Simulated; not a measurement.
SrMg₃Se₄ as one 8-atom ordering (Cmmm) on the rocksalt lattice at its r2SCAN geometry, run in a PAW code at 2 levels of theory. All values are calculated for a non-magnetic cell, which may be hypothetical.

The r2SCAN input:
```yaml
crystal:
  lattice:
    - [4.0363771803, -5.6785106781, 0.0]
    - [4.0363771803, 5.6785106781, 0.0]
    - [0.0, 0.0, 4.0259267476]
  atoms:
    - { symbol: Mg, position: [0.0, 0.0, 0.0] }
    - { symbol: Mg, position: [0.5, 0.0, 0.5] }
    - { symbol: Mg, position: [0.0, 0.5, 0.5] }
    - { symbol: Sr, position: [0.5, 0.5, 0.0] }
    - { symbol: Se, position: [0.762365041, 0.237634959, 0.0] }
    - { symbol: Se, position: [0.2271069516, 0.2271069516, 0.5] }
    - { symbol: Se, position: [0.7728930484, 0.7728930484, 0.5] }
    - { symbol: Se, position: [0.237634959, 0.762365041, 0.0] }
kpoints:
  mp_grid: { grid: [4, 4, 6] }
  band_path:
    path:
      - [0.0, 0.0, 0.0]
      - [-0.5, 0.5, 0.0]
      - [-0.3763149049, 0.6236850951, 0.0]
      - [0.3763149049, 0.3763149049, 0.0]
      - [0.0, 0.0, 0.5]
      - [0.3763149049, 0.3763149049, 0.5]
      - [-0.3763149049, 0.6236850951, 0.5]
      - [-0.5, 0.5, 0.5]
      - [0.0, 0.5, 0.0]
    npoints: 1
hamiltonian:
  xc: r2scan
scf:
  occupations: { method: fixed }
  n_extra_bands: 6
output:
  forces: true
  stress: true
  eigenvalues: true
  write_density: true
  write_potential: true
  elf: true
  volumetric_format: npy
```

Main results, then, where recorded, the levels near the gap in eV from the Fermi energy (columns number the bands from 0), one row a point of the path (Γ, Y, C₀, Σ₀, Z, A₀, E₀, T, S):
```
Crystal: 8 atoms, lattice volume = 184.553 Å³
Symmetry: 8 space group operations
Space group: Cmmm (ITA 65)
```
```
Basis set: ecut = 500 eV, 4721 PW (Γ)
k-points: 28 of 96
SCF converged after 7 iterations
Free energy (F): -31259.804713 eV
Fermi energy:    7.055265 eV
--- Forces (eV/Å), atoms counted from 1 ---
  atom   1  Mg      0.00000      0.00000      0.00000
  atom   2  Mg      0.00000      0.00000      0.00000
  atom   3  Mg      0.00000      0.00000      0.00000
  atom   4  Sr      0.00000      0.00000      0.00000
  atom   5  Se      0.00000    -0.00003      0.00000
  atom   6  Se    -0.00001      0.00000      0.00000
  atom   7  Se      0.00001      0.00000      0.00000
  atom   8  Se      0.00000      0.00003      0.00000
--- Stress (GPa, compression-positive) ---
       -0.000984       0.000000       0.000000
        0.000000       0.000126       0.000000
        0.000000       0.000000       0.000227
  P = ⅓ Tr σ = -0.0002 GPa (-0.002 kbar)
```
```tsv
band_47	band_48	band_49	band_50	band_51	band_52	band_53	band_54
-0.710	-0.614	-0.106	-0.096	0.000	2.245	3.327	4.172
-1.100	-1.082	-0.995	-0.571	-0.390	3.675	4.380	4.421
-1.051	-0.953	-0.850	-0.664	-0.446	3.960	4.405	4.542
-1.051	-0.953	-0.850	-0.664	-0.446	3.960	4.405	4.542
-2.244	-1.716	-1.578	-1.026	-0.578	4.488	4.599	5.281
-1.388	-1.198	-0.942	-0.770	-0.739	2.432	3.728	3.852
-1.388	-1.198	-0.942	-0.770	-0.739	2.432	3.728	3.852
-1.298	-1.025	-0.995	-0.741	-0.616	2.026	3.439	3.607
-0.961	-0.589	-0.516	-0.414	-0.399	3.734	3.931	4.189
```

With r2SCAN the valence top lies at Γ and the conduction bottom at T, 2.03 eV higher; the smallest vertical gap, at Γ, is 2.24 eV.

Problem. Another run on the same cell gave
```
Basis set: ecut = 420 eV, 3611 PW (Γ)
k-points: 9 of 16
hybrid outer 1: dexx = +2.882e-2 eV, tail = 2.57e-4 eV
hybrid outer 2: dexx = +3.094e-6 eV, tail = 1.38e-7 eV, Δε = 3.23e-3 eV, ΔF = 2.14e-3 eV/Å
hybrid outer 3: dexx = +1.014e-9 eV, tail = 9.95e-10 eV, Δε = 5.10e-5 eV, ΔF = 9.92e-5 eV/Å
hybrid SCF converged: 3 outer / 14 inner (+3 warm-up)
Free energy (F): -31213.320769 eV
Fermi energy:    6.369689 eV
--- Forces (eV/Å), atoms counted from 1 ---
  atom   1  Mg      0.00000      0.00000      0.00000
  atom   2  Mg      0.00000      0.00000      0.00000
  atom   3  Mg      0.00000      0.00000      0.00000
  atom   4  Sr      0.00000      0.00000      0.00000
  atom   5  Se      0.00000    -0.02047      0.00000
  atom   6  Se    -0.00731      0.00000      0.00000
  atom   7  Se      0.00731      0.00000      0.00000
  atom   8  Se      0.00000      0.02047      0.00000
--- Stress (GPa, compression-positive) ---
       -0.129579       0.000000       0.000000
        0.000000      -0.322719       0.000000
        0.000000       0.000000      -0.063917
  P = ⅓ Tr σ = -0.1721 GPa (-1.721 kbar)
```
```tsv
band_47	band_48	band_49	band_50	band_51	band_52	band_53	band_54
-0.713	-0.598	-0.093	-0.090	0.000	3.071	4.411	5.074
-1.162	-1.131	-1.078	-0.648	-0.396	4.812	5.374	5.449
-1.104	-0.978	-0.935	-0.716	-0.449	5.097	5.426	5.537
-1.104	-0.978	-0.935	-0.716	-0.449	5.097	5.426	5.537
-2.404	-1.906	-1.752	-1.130	-0.575	5.551	5.658	6.526
-1.527	-1.253	-1.030	-0.859	-0.734	3.337	4.808	4.914
-1.527	-1.253	-1.030	-0.859	-0.734	3.337	4.808	4.914
-1.436	-1.115	-1.098	-0.745	-0.601	2.904	4.500	4.660
-1.014	-0.614	-0.528	-0.422	-0.416	4.675	4.915	5.312
```
Which level of theory and mesh gave it?

Solution. It is PBE0, judged by the exchange loop and the size of the gap (a near hybrid could fit too), on 2×2×4; the blocks that differ from the first input, but for the band path:
```yaml
kpoints:
  mp_grid: { grid: [2, 2, 4] }
hamiltonian:
  xc: pbe0
```
The PBE0 gap is indirect, 2.90 eV (Γ to T), below the direct gap of 3.07 eV at Γ. The mean stress, -0.2 GPa, is small, and the program warns that its thresholds are loose for a hybrid's stress.

The hybrids run on coarser meshes, which limits their stresses and small splittings of levels.

Totals of different functionals can't be compared.

Spin-orbit coupling is left out.

The meshes of the hybrids are coarse, so their gaps aren't converged to the digits shown.

Wall-clock times with 8 atoms in the input: PBE band structure, 23 s; r2SCAN single point, 25 s; PBE relaxation, 60 s; r2SCAN relaxation, 1.8 min; PBE0 single point, 2.5 min. They ran on 4 threads of Arm Neoverse N1. Launch command: `dft run input.yaml --threads 4 --pin off --max-ram 5529MiB --backend cpu --events-out ev --progress --plain --runs-dir out`. Each time covers all that its run computed. The hosts were shared, so the times are rough. The program was a development build.
